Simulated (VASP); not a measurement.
# VASP inputs for KH (rocksalt)

INCAR

```
EDIFFG = -5E-3
LASPH = .TRUE.
GGA = CA
LREAL = .FALSE.
ISMEAR = -1
NSW = 40
LCHARG = .FALSE.
LWAVE = .FALSE.
SIGMA = 0.02
IBRION = 2
NBANDS = 12
ENCUT = 600
EDIFF = 1E-7
ISIF = 3
NELM = 120
PREC = Accurate
```

KPOINTS

```
KPOINTS created by Atomic Simulation Environment
0
Gamma
8 8 8
0 0 0
```

POSCAR

```
K  H
 1.0000000000000000
    -0.0000000000000000    2.8471059738324009    2.8471059738324009
     2.8471059738324009   -0.0000000000000000    2.8471059738324009
     2.8471059738324009    2.8471059738324009   -0.0000000000000000
 K   H
   1   1
Cartesian
 -0.0000000000000000 -0.0000000000000000 -0.0000000000000000
  2.8471059738324009  2.8471059738324009  2.8471059738324009
```

VASP ran with the recommended LDA PAW datasets (10 valence electrons in the cell).

What does this run give?

relaxed cell vector lengths 3.872, 3.872, 3.872 Å; relaxed cell volume 41.03 Å³.

The LDA relaxation behind this (2 atoms in its input) needed 16 s on one MPI rank of Intel Xeon Platinum 8488C. Launch command: `mpirun -np 1 vasp_std`. The host was shared, so the time is rough.
